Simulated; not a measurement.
ScIn3N4, ordered on the wurtzite lattice (P3m1) with 8 atoms a cell, relaxed with r2SCAN. It is trigonal, P3m1 (No. 156); a = 3.544 Å, c = 11.228 Å in the conventional setting, 15.27 Å³ an atom. In has 4 N at 2.16–2.18 Å; Sc has 4 N at 2.09–2.12 Å; N has 4 In at 2.16–2.18 Å; N has 3 Sc at 2.12 Å and 1 In at 2.18 Å; N has 1 Sc at 2.09 Å and 3 In at 2.16 Å.

```cif
data_structure
_symmetry_space_group_name_H-M 'P 1'
_symmetry_Int_Tables_number 1
_cell_length_a 3.5443
_cell_length_b 3.5443
_cell_length_c 11.2284
_cell_angle_alpha 90.000
_cell_angle_beta 90.000
_cell_angle_gamma 120.000
_cell_volume 122.16
loop_
_atom_site_label
_atom_site_type_symbol
_atom_site_fract_x
_atom_site_fract_y
_atom_site_fract_z
_atom_site_occupancy
In1 In 0.33333 0.66667 0.99382 1
In2 In 0.33333 0.66667 0.50308 1
In3 In 0.66667 0.33333 0.24835 1
Sc1 Sc 0.66667 0.33333 0.74573 1
N1 N 0.33333 0.66667 0.18768 1
N2 N 0.33333 0.66667 0.69697 1
N3 N 0.66667 0.33333 0.44215 1
N4 N 0.66667 0.33333 0.93224 1
```

The questions ask for values computed with a PAW code on this geometry. No magnetic order. The prototype was imposed, so other structures may be more stable.

Given (12×12×2 mesh): With PBE the gap is 0.60 eV and direct, at Γ.

(1) How does the gap change from PBE to r2SCAN (12×12×2)?

(2) What does HSE06 give for the gap (6×6×2 mesh)?

(3) How does the gap change from PBE to PBE0 (6×6×2)?

(4) What do these levels agree on?

Answers

(1) With r2SCAN the gap is 0.88 eV and direct, at Γ. The gap differs by +0.28 eV from PBE's.

(2) HSE06 gives a direct gap of 1.50 eV at Γ. The gap differs by +0.90 eV from PBE's.

(3) The PBE0 gap is direct at Γ: 2.14 eV. The gap differs by +1.54 eV from PBE's.

(4) r2SCAN covers 31 % of the step from PBE to HSE06, while HSE06 needs about 7 times r2SCAN's rough cost (on a coarser mesh). Among these functionals the gap stays direct.

Time and hardware: 7 timed runs behind this (inputs of 8 atoms) needed 13 s to 2 min of wall time each (median 54 s), on 4 threads of Arm Neoverse V1. Of these: PBE band structure, 13 s; r2SCAN single point, 16 s; PBE relaxation, 41 s; r2SCAN relaxation, 69 s; HSE06 single point, 1.9 min; PBE0 single point, 2 min. Launch command: `dft run input.yaml --threads 4 --pin off --max-ram 6451MiB --backend cpu --events-out ev --progress --plain --runs-dir out`. Each time covers all that its run computed. The hosts were shared with other jobs. The program was a development build.
